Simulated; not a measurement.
Elements on the sites of an ideal fcc lattice, at a guessed lattice constant:

```
Be Al Ca
1.0
    -5.34874    3.56583    1.78291
     5.34874    3.56583   -1.78291
    -1.78291   -3.56583   -5.34874
Be Al Ca
15 4 1
Direct
  0.05000 0.35000 0.90000
  0.10000 0.70000 0.80000
  0.55000 0.85000 0.90000
  0.15000 0.05000 0.70000
  0.20000 0.40000 0.60000
  0.25000 0.75000 0.50000
  0.60000 0.20000 0.80000
  0.65000 0.55000 0.70000
  0.70000 0.90000 0.60000
  0.30000 0.10000 0.40000
  0.35000 0.45000 0.30000
  0.75000 0.25000 0.50000
  0.45000 0.15000 0.10000
  0.50000 0.50000 0.00000
  0.95000 0.65000 0.10000
  0.40000 0.80000 0.20000
  0.00000 0.00000 0.00000
  0.80000 0.60000 0.40000
  0.90000 0.30000 0.20000
  0.85000 0.95000 0.30000
```

Cell and atoms were relaxed without symmetry on coarser meshes and computed once more. The calculation used DFT PBEsol, scalar-relativistic, plane waves, PAW.

Settings: cutoff 420 eV, Γ-centred mesh 8×6×6 on the computed 20-atom cell, Gaussian smearing of 0.10 eV; no spin polarisation.

The relaxation ran on 3×3×2 (shifted) and then 4×5×4 k points with a smearing of 0.1 eV, from sites shaken by 0.02 Å.

Task: What does the relaxation give?

Result: A volume of 10.93 Å³/atom and no gap on the mesh. It lies 0.10 eV/atom above the elements' standard states (static lattices, no corrections for gases). The atoms leave their sites by 0.88 Å (root mean square) and 1.72 Å at most, and the cell stretches by up to 16.0 % at fixed volume, so the lattice hasn't survived.

```
CELL_PARAMETERS angstrom
-5.50390 4.27125 1.75458
5.04291 3.20410 -0.97209
-1.86526 -4.20511 -5.49215
ATOMIC_POSITIONS crystal
Be 0.01772 0.26707 0.78863
Be 0.04002 0.57922 0.69346
Be 0.73784 0.07492 0.86147
Be 0.16873 0.01348 0.68630
Be 0.32759 0.47845 0.76902
Be 0.39009 0.88669 0.58271
Be 0.57791 0.33009 0.87556
Be 0.65426 0.60349 0.74000
Be 0.63480 0.79637 0.49183
Be 0.30950 0.12684 0.46259
Be 0.32432 0.46884 0.43826
Be 0.67133 0.19878 0.60100
Be 0.42777 0.98579 0.92753
Be 0.40650 0.41491 0.06742
Be 0.93285 0.58447 0.96293
Al 0.34652 0.78915 0.15846
Al 0.08044 0.03284 0.00202
Al 0.63680 0.37533 0.35582
Al 0.98836 0.52480 0.28154
Ca 0.83217 0.97297 0.26097
```

Cost: 2 runs of about 4.2 core-minutes in all (earlier runs that led there not counted), on Intel Xeon 6975P-C (Granite Rapids) (shared hosts).